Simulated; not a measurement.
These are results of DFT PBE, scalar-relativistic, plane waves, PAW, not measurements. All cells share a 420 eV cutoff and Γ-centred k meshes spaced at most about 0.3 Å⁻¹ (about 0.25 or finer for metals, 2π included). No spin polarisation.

All energies are static (0 K, no zero-point motion).

Two relaxed structures of BaZr2O3:

A.

```yaml
crystal:
  lattice:
    - [2.16576, -6.46275, 0.00000]
    - [2.16576, 6.46275, 0.00000]
    - [0.00000, 0.00000, 3.70879]
  atoms:
    - { symbol: Ba, position: [0.00000, 0.00000, 0.50000] }
    - { symbol: Zr, position: [0.66468, 0.33532, 0.00000] }
    - { symbol: Zr, position: [0.33532, 0.66468, 0.00000] }
    - { symbol: O, position: [0.16698, 0.83302, 0.00000] }
    - { symbol: O, position: [0.83302, 0.16698, 0.00000] }
    - { symbol: O, position: [0.50000, 0.50000, 0.00000] }
```

B.

```yaml
crystal:
  lattice:
    - [3.38589, 0.00000, 0.00000]
    - [-1.69294, 2.93226, 0.00000]
    - [0.00000, 0.00000, 8.70477]
  atoms:
    - { symbol: Ba, position: [0.00000, 0.00000, 0.00000] }
    - { symbol: Zr, position: [0.33333, 0.66667, 0.35977] }
    - { symbol: Zr, position: [0.66667, 0.33333, 0.64023] }
    - { symbol: O, position: [0.00000, 0.00000, 0.50000] }
    - { symbol: O, position: [0.66667, 0.33333, 0.22676] }
    - { symbol: O, position: [0.33333, 0.66667, 0.77324] }
```

Task: Which is lower in energy, and by how much?

Result: A is lower, by 102 meV/atom. A has space group Cmmm (No. 65), 17.3 Å³/atom and no gap on its mesh; B has Ba and Zr ordered on rock salt sites, space group P-3m1 (No. 164), 14.4 Å³/atom and no gap. Counting O atoms around Ba and Zr (those within 1.25 times the shortest such distance or 1.15 times the sum of covalent radii), A has Ba 8, Zr 4 and B has Ba 6, Zr 6. The lower one is the more open, so pressure narrows the difference. In A, Ba is surrounded by 8 O at 2.85 Å and 8 Zr at 3.56 Å; Zr has 4 O at 2.13–2.18 Å, 2 Zr at 3.09 Å and 4 Ba at 3.56 Å; O on a site of symmetry m2m is surrounded by 3 Zr at 2.17–2.18 Å and 2 Ba at 2.85 Å; 1 more site not described. In B, Ba is surrounded by 6 O at 2.78 Å, 6 Ba at 3.39 Å and 6 Zr at 3.69 Å; Zr has 6 O at 2.27–2.30 Å, 3 Zr at 3.13 Å, 6 Zr at 3.39 Å, 1 O at 3.60 Å and 3 Ba at 3.69 Å; O on a site of symmetry -3m is surrounded by 6 Zr at 2.30 Å; 1 more site not described. Both come from invented guesses. The lowest form computed isn't among them: it has space group Cmcm (No. 63), 17.9 Å³/atom and lies 25 meV/atom below the best shown.

Cells relaxed within their symmetry can be saddle points. Some structure types and database cells were kept out of the candidates from the start, so a known form may be missing.
